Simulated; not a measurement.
Molecular dynamics of CmSi (FeB-type structure)

The computed numbers are results of PBE, scalar-relativistic (collinear spin) in a plane-wave PAW code at 420 eV, Γ-centred 2×2×3 mesh, 0.05 eV Gaussian smearing. The datasets are the program's generated set soft_2.

The compound is reported in the structure type of the start.

A 1×2×1 supercell of the relaxed crystal (16 atoms) starts from its ideal positions with Maxwell–Boltzmann velocities for 900 K; NVT with a Langevin thermostat, time step 3.0 fs.

```xyz
16
Lattice="8.018 0.000 0.000 0.000 7.868 0.000 0.000 0.000 5.774" Properties=species:S:1:pos:R:3 pbc="T T T"
Cm    6.575    0.983    0.671
Cm    2.567    0.983    2.216
Cm    1.442    2.950    5.103
Cm    5.451    2.950    3.558
Si    7.739    0.983    3.601
Si    3.730    0.983    5.060
Si    0.279    2.950    2.173
Si    4.288    2.950    0.714
Cm    6.575    4.917    0.671
Cm    2.567    4.917    2.216
Cm    1.442    6.884    5.103
Cm    5.451    6.884    3.558
Si    7.739    4.917    3.601
Si    3.730    4.917    5.060
Si    0.279    6.884    2.173
Si    4.288    6.884    0.714
```

Starting moments (μB, in the order of the atoms): 7.48, 7.48, 7.48, 7.48, 0.0, 0.0, 0.0, 0.0, 7.48, 7.48, 7.48, 7.48, 0.0, 0.0, 0.0, 0.0.

Question: How do temperature, potential energy and pressure develop over the first steps?

Answer: Kinetic energy flows into the lattice: the temperature goes from 844 K to a minimum of 554 K at 33 fs and stands at 962 K after 120 fs, with the potential energy 114 meV/atom over the start. Starting from the bottom of their wells, the modes swing together and trade kinetic for potential energy, and the thermostat adds or takes energy besides: kinetic plus potential energy has changed by 129 meV/atom at the last step. On so few atoms its random kicks make the temperature jump from step to step. The run is far too short for thermal averages. The temperature counts 3N degrees of freedom, and the pressure holds the kinetic part.

```csv
t (fs),T (K),E_pot − E_pot(0) (meV/atom),P (GPa),rms shift (Å)
0.0,844,0.0,-0.20,0.000
12.0,800,19.5,0.03,0.080
24.0,582,56.1,0.57,0.135
36.0,617,73.5,0.76,0.160
48.0,723,71.5,0.77,0.165
60.0,674,73.6,0.91,0.176
72.0,907,78.9,1.27,0.189
84.0,760,102.6,1.54,0.212
96.0,777,126.0,1.93,0.229
108.0,694,139.7,1.98,0.239
120.0,962,114.2,1.61,0.223
```

Positions (Å) and forces (eV/Å) at t = 66.0 fs:

```xyz
16
Lattice="8.018 0.000 0.000 0.000 7.868 0.000 0.000 0.000 5.774" Properties=species:S:1:pos:R:3:forces:R:3 pbc="T T T"
Cm    6.577    0.909    0.771    0.289    0.081   -0.278
Cm    2.609    0.931    2.095   -0.308    0.323    0.766
Cm    1.453    2.893    5.097   -0.022   -0.074    0.253
Cm    5.497    2.975    3.691   -0.518   -0.318   -0.461
Si    7.590    0.803    3.671    0.171    1.140    0.114
Si    3.944    0.890    5.033   -0.956    0.234    0.125
Si    0.196    2.825    2.288    0.265    0.581   -0.061
Si    4.361    2.837    0.773   -0.265    0.671   -0.081
Cm    6.518    5.003    0.583    0.278   -0.699    2.077
Cm    2.531    5.001    2.293    0.047   -0.832   -0.010
Cm    1.343    6.946    5.119    0.701   -0.421    0.597
Cm    5.406    6.693    3.504   -0.199    0.555    0.332
Si    7.594    4.892    3.911    1.353   -0.092   -1.679
Si    3.713    4.976    5.261   -0.226   -0.793   -0.610
Si    0.339    6.883    2.360   -0.586   -0.534   -0.832
Si    4.283    6.875    0.767   -0.024    0.178   -0.252
```

Without a U the 5f levels of Cm lie too near the Fermi level, so their share of the states there, and what hangs on it, is overstated. Spin–orbit coupling, which matters for such heavy elements, is left out. The k-mesh is coarse, so small energy differences aren't converged.

The run behind this (16 atoms in its input) took 12 min (wall time) on 8 threads (processor not recorded). Launch command: `dft run input.yaml --threads 8 --pin off --max-ram 12288MiB --backend cpu --events-out ev --progress --plain --runs-dir out`. The program was a development build.
